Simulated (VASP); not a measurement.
# HgSe (Fm-3m) in VASP: single point with PBE

Aim: the single point of HgSe with PBE.

Program: VASP 6.6.1. These are calculated values, not measurements. Logs are shortened: lines on timing, memory, paths and dates and some standing lists are left out, and cuts for length are marked.

## Step 1: The structure

Symmetry: Fm-3m, No. 225, cubic system. The conventional cell has a = 5.795 Å, b = 5.795 Å, c = 5.795 Å, α = 90.00°, β = 90.00°, γ = 90.00°. Hg (site symmetry m-3m) is surrounded by 6 Se at 2.90 Å. Se (site symmetry m-3m) is surrounded by 6 Hg at 2.90 Å.

Measurements of this composition are mostly on another form, of space group No. 216.

## Step 2: Single point, PBE

INCAR reads:

```
SYSTEM = HgSe
PREC     = Accurate       ! precision mode
ENCUT    = 520            ! plane-wave cutoff, eV
EDIFF    = 1E-6           ! SCF threshold, eV
ISMEAR   = -1             ! smearing method
SIGMA    = 0.05           ! smearing width, eV
LREAL    = .False.        ! projectors in reciprocal space
LASPH    = .True.         ! aspherical terms in the spheres
NELM     = 100            ! most SCF steps
ALGO     = Fast           ! electronic algorithm
ISIF     = 2              ! what is computed and relaxed
LWAVE    = .False.        ! write WAVECAR
LCHARG   = .False.        ! write CHGCAR
GGA      = PE             ! functional
NBANDS   = 16             ! bands
```

KPOINTS reads:

```
regular mesh
0
Gamma
  12 12 12
  0 0 0
```

POSCAR reads:

```
HgSe
1.0
    0.0000000000      2.8973845308      2.8973845308
    2.8973845308      0.0000000000      2.8973845308
    2.8973845308      2.8973845308      0.0000000000
Hg Se
1 1
Direct
    0.0000000000      0.0000000000      0.0000000000
    0.5000000000      0.5000000000      0.5000000000
```

Potentials or basis: VASP PAW PBE potentials, release 64 (Hg, Se).

Command:

```sh
$ cat potpaw_PBE.64/Hg/POTCAR potpaw_PBE.64/Se/POTCAR > POTCAR
$ mpirun -np 1 vasp_std > vasp.out
```

OUTCAR:

```text
SYSTEM = HgSe
   PREC = Accurate
   ENCUT = 520
   EDIFF = 1E-6
   ISMEAR = -1
   LREAL = .False.
   LASPH = .True.
   NELM = 100
   ISIF = 2
   GGA = PE

 ion  position               nearest neighbor table
   1  0.000  0.000  0.000-   2 2.90   2 2.90   2 2.90   2 2.90   2 2.90   2 2.90
   2  0.500  0.500  0.500-   1 2.90   1 2.90   1 2.90   1 2.90   1 2.90   1 2.90

  LATTYP: Found a face centered cubic cell.
 ALAT       =     5.7947690616

  Lattice vectors:

 A1 = (   0.0000000000,   2.8973845308,   2.8973845308)
 A2 = (   2.8973845308,   0.0000000000,   2.8973845308)
 A3 = (   2.8973845308,   2.8973845308,   0.0000000000)

Analysis of symmetry for initial positions (statically):
=====================================================================
 Subroutine PRICEL returns:
 Original cell was already a primitive cell.

 Routine SETGRP: Setting up the symmetry group for a
 face centered cubic supercell.

 Subroutine GETGRP returns: Found 48 space group operations
 (whereof 48 operations were pure point group operations)
 out of a pool of 48 trial point group operations.

The static configuration has the point symmetry O_h .

Analysis of symmetry for dynamics (positions and initial velocities):
=====================================================================
 Subroutine PRICEL returns:
 Original cell was already a primitive cell.

 Routine SETGRP: Setting up the symmetry group for a
 face centered cubic supercell.

 Subroutine GETGRP returns: Found 48 space group operations
 (whereof 48 operations were pure point group operations)
 out of a pool of 48 trial point group operations.

The dynamic configuration has the point symmetry O_h .

 Subroutine INISYM returns: Found 48 space group operations
 (whereof 48 operations are pure point group operations),
 and found     1 'primitive' translations

----------------------------------------------------------------------------------------

                                     Primitive cell

  volume of cell :      48.6461

  direct lattice vectors                    reciprocal lattice vectors
     0.000000000  2.897384531  2.897384531    -0.172569431  0.172569431  0.172569431
     2.897384531  0.000000000  2.897384531     0.172569431 -0.172569431  0.172569431
     2.897384531  2.897384531  0.000000000     0.172569431  0.172569431 -0.172569431

  length of vectors
     4.097520499  4.097520499  4.097520499     0.298899022  0.298899022  0.298899022

  position of ions in fractional coordinates (direct lattice)
     0.000000000  0.000000000  0.000000000
     0.500000000  0.500000000  0.500000000

  ion indices of the primitive-cell ions
   primitive index   ion index
                 1           1
                 2           2

----------------------------------------------------------------------------------------

 KPOINTS: regular mesh

Automatic generation of k-mesh.
 Grid dimensions read from file:
 generate k-points for:   12   12   12

 Generating k-lattice:

  Cartesian coordinates                     Fractional coordinates (reciprocal lattice)
    -0.014380786  0.014380786  0.014380786     0.083333333  0.000000000  0.000000000
     0.014380786 -0.014380786  0.014380786     0.000000000  0.083333333  0.000000000
     0.014380786  0.014380786 -0.014380786     0.000000000  0.000000000  0.083333333

  Length of vectors
     0.024908252  0.024908252  0.024908252

  Shift w.r.t. Gamma in fractional coordinates (k-lattice)
     0.000000000  0.000000000  0.000000000

 Subroutine IBZKPT returns following result:
 ===========================================

 Found     72 irreducible k-points:

 Following reciprocal coordinates:
            Coordinates               Weight
  0.000000  0.000000  0.000000      1.000000
  0.083333  0.000000  0.000000      8.000000
  0.166667  0.000000  0.000000      8.000000
  0.250000  0.000000  0.000000      8.000000
  0.333333  0.000000  0.000000      8.000000
  0.416667  0.000000  0.000000      8.000000
[... 16 lines left out ...]
  0.500000  0.166667  0.000000     24.000000
 -0.416667  0.166667  0.000000     24.000000
 [... further k-points ...]
   k-points           NKPTS =     72   k-points in BZ     NKDIM =     72   number of bands    NBANDS=     16
   number of dos      NEDOS =    301   number of ions     NIONS =      2
   total plane-waves  NPLWV =  27000
   dimension x,y,z NGX =    30 NGY =   30 NGZ =   30
   dimension x,y,z NGXF=    60 NGYF=   60 NGZF=   60
   ions per type =               1   1
   NGX,Y,Z   is equivalent  to a cutoff of  12.17, 12.17, 12.17 a.u.
   NGXF,Y,Z  is equivalent  to a cutoff of  24.34, 24.34, 24.34 a.u.
 SYSTEM =  HgSe
   PREC   = accura    normal or accurate (medium, high low for compatibility)
   ISTART =      0    job   : 0-new  1-cont  2-samecut
   ICHARG =      2    charge: 1-file 2-atom 10-const
   ISPIN  =      1    spin polarized calculation?
   LNONCOLLINEAR =      F non collinear calculations
   LSORBIT =      F    spin-orbit coupling
   LASPH  =      T    aspherical Exc in radial PAW
   ENCUT  =  520.0 eV  38.22 Ry    6.18 a.u.   7.62  7.62  7.62*2*pi/ulx,y,z
   NELM   =    100;   NELMIN=  2; NELMDL= -5     # of ELM steps
   EDIFF  = 0.1E-05   stopping-criterion for ELM
   LREAL  =      F    real-space projection
   EDIFFG = 0.1E-04   stopping-criterion for IOM
   NSW    =      0    number of steps for IOM
   IBRION =     -1    ionic relax: 0-MD 1-quasi-New 2-CG
   NFREE  =      0    steps in history (QN), initial steepest desc. (CG)
   ISIF   =      2    stress and relaxation
   ISYM   =      2    0-nonsym 1-usesym 2-fastsym
   POTIM  = 0.5000    time-step for ionic-motion
   TEBEG  =    0.0;   TEEND  =   0.0 temperature during run
   PSTRESS=    0.0 pullay stress
   NELECT =      18.0000    total number of electrons
   NUPDOWN=      -1.0000    fix difference up-down
   EMIN   =  10.00;   EMAX   =-10.00  energy-range for DOS
   EFERMI =   0.00;   METHOD = LEGACY
   ISMEAR =    -1;   SIGMA  =   0.05  broadening in eV -4-tet -1-fermi 0-gaus
   EFERMI_NEDOS =   21; number of points for ismear=-14 and -15
   IALGO  =     68    algorithm
   IMIX   =      4    mixing-type and parameters
     AMIX     =   0.40;   BMIX     =  1.00
     AMIX_MAG =   1.60;   BMIX_MAG =  1.00
  volume/ion in A,a.u.               =      24.32       164.14
  Fermi-wavevector in a.u.,A,eV,Ry     =   1.175302  2.220999 18.794206  1.381335
  Thomas-Fermi vector in A             =   2.311685
   LORBIT       =      0    0 simple, 1 ext, 2 COOP (PROOUT), +10 PAW based schemes
   GGA     = PE    functional components
   LHFCALC =     F    Hartree Fock is set to
   AEXX    =    0.0000 exact exchange contribution
   IVDW    =     0    specifies the selected vdW correction
   LEPSILON=     F    determine dielectric tensor
   LRPA    =     F    only Hartree local field effects (RPA)
 non-spin polarized calculation
 RMM-DIIS sequential band-by-band and
  energy-cutoff  :      520.00
  volume of cell :       48.65
 maximum number of plane-waves:      1363
   NGX = 15   NGY = 15   NGZ = 15

 number of electron      17.9999997 magnetization

 Free energy of the ion-electron system (eV)
  ---------------------------------------------------
  ext. energy  EPLUGINS =         0.00000000
  ---------------------------------------------------
  free energy    TOTEN  =        -3.77553878 eV

  energy without entropy =       -3.76824894  energy(sigma->0) =       -3.77189386

 E-fermi :   2.6001     XC(G=0): -10.0665

 val. band max:        2.5919035693   @ k =  -0.1667   0.1667   0.0000
 cond. band min:       2.6160516367   @ k =  -0.2500   0.2500   0.0000
 fundamental gap:      0.0241480674
 Fermi energy:         2.6001025925

 k-point     1 :       0.0000    0.0000    0.0000
  band No.  band energies     occupation
      1     -10.6873      2.00000
      2      -3.7170      2.00000
      3      -3.7170      2.00000
      4      -3.6962      2.00000
      5      -3.6962      2.00000
      6      -3.6962      2.00000
[... 8 lines left out ...]
     15      12.2709      0.00000
     16      12.2709      0.00000

 k-point     2 :       0.0833    0.0000    0.0000
  band No.  band energies     occupation
      1     -10.6355      2.00000
      2      -3.7500      2.00000
      3      -3.7500      2.00000
      4      -3.7076      2.00000
      5      -3.6822      2.00000
      6      -3.6822      2.00000
[... 8 lines left out ...]
     15      12.2860      0.00000
     16      12.2860      0.00000

 k-point     3 :       0.1667    0.0000    0.0000
  band No.  band energies     occupation
      1     -10.4876      2.00000
      2      -3.8416      2.00000
      3      -3.8416      2.00000
      4      -3.7518      2.00000
      5      -3.6389      2.00000
      6      -3.6389      2.00000
[... 8 lines left out ...]
     15      12.5892      0.00000
     16      12.5892      0.00000

 k-point     4 :       0.2500    0.0000    0.0000
  band No.  band energies     occupation
      1     -10.2677      2.00000
      2      -3.9601      2.00000
      3      -3.9601      2.00000
      4      -3.8581      2.00000
      5      -3.5782      2.00000
      6      -3.5782      2.00000
[... 8 lines left out ...]
     15      13.1282      0.00000
     16      13.1282      0.00000
[... 324 lines left out ...]
 k-point    22 :       0.4167    0.1667    0.0000
  band No.  band energies     occupation
      1      -9.9093      2.00000
      2      -4.1385      2.00000
      3      -3.9528      2.00000
      4      -3.9158      2.00000
      5      -3.5216      2.00000
      6      -3.4523      2.00000
[... 8 lines left out ...]
     15      15.0554      0.00000
     16      15.5324      0.00000

 k-point    23 :       0.5000    0.1667    0.0000
  band No.  band energies     occupation
      1      -9.7737      2.00000
      2      -4.1399      2.00000
      3      -4.0509      2.00000
      4      -4.0037      2.00000
      5      -3.4752      2.00000
      6      -3.4368      2.00000
[... 8 lines left out ...]
     15      15.3676      0.00000
     16      15.7034      0.00000

 k-point    24 :      -0.4167    0.1667    0.0000
  band No.  band energies     occupation
      1      -9.7460      2.00000
      2      -4.2131      2.00000
      3      -4.1125      2.00000
      4      -3.9471      2.00000
      5      -3.4559      2.00000
      6      -3.4442      2.00000
[... 8 lines left out ...]
     15      14.4492      0.00000
     16      14.9858      0.00000

 [... further k-points ...]

------------------------ aborting loop because EDIFF is reached ----------------------------------------

  FORCE on cell =-STRESS in cart. coord.  units (eV):
  Direction    XX          YY          ZZ          XY          YZ          ZX
  --------------------------------------------------------------------------------------
  -------------------------------------------------------------------------------------
  Total        0.0832179      0.0832179      0.0832179      0.0000000      0.0000000     -0.0000000
  in kB        2.7408111      2.7408111      2.7408111      0.0000000      0.0000000     -0.0000000
  external PRESSURE =       2.7408111 kB  Pullay stress =       0.0000000 kB

 VOLUME and BASIS-vectors are now :
 -----------------------------------------------------------------------------
  energy-cutoff  :      520.00
  volume of cell :       48.65
      direct lattice vectors                 reciprocal lattice vectors
     0.000000000  2.897384531  2.897384531    -0.172569431  0.172569431  0.172569431
     2.897384531  0.000000000  2.897384531     0.172569431 -0.172569431  0.172569431
     2.897384531  2.897384531  0.000000000     0.172569431  0.172569431 -0.172569431

 POSITION                                       TOTAL-FORCE (eV/Angst)
 -----------------------------------------------------------------------------------
      0.00000      0.00000      0.00000         0.000000     -0.000000      0.000000
      2.89738      2.89738      2.89738        -0.000000      0.000000     -0.000000
 -----------------------------------------------------------------------------------
    total drift:                               -0.000000      0.000000      0.000000

  FREE ENERGIE OF THE ION-ELECTRON SYSTEM (eV)
  ---------------------------------------------------
  free  energy   TOTEN  =        -3.7755387782 eV

  energy  without entropy=       -3.7682489365  energy(sigma->0) =       -3.77189386
```

Wall time 24 s (1 thread of Intel Xeon 6975P-C (Granite Rapids), shared host); peak memory 0.2 GiB.

Results:

```
Free energy            : -3.7755 eV
Pressure               : 0.3 GPa
Band gap on the k mesh : none (metal or under the smearing width)
```

Levels at points of the mesh, in eV from the Fermi level:
```csv
k point,band 5,band 6,band 7,band 8,band 9,band 10,band 11,band 12,band 13,band 14
"(0.00, 0.00, 0.00)",-6.30,-6.30,-1.37,-0.96,-0.96,-0.96,9.19,9.19,9.19,9.67
"(0.50, 0.00, 0.00)",-6.05,-6.05,-5.05,0.19,0.19,2.87,4.37,5.17,5.17,11.43
"(0.50, 0.50, 0.00)",-5.96,-5.52,-4.19,-2.29,-2.29,-2.10,6.18,9.26,10.02,10.02
```
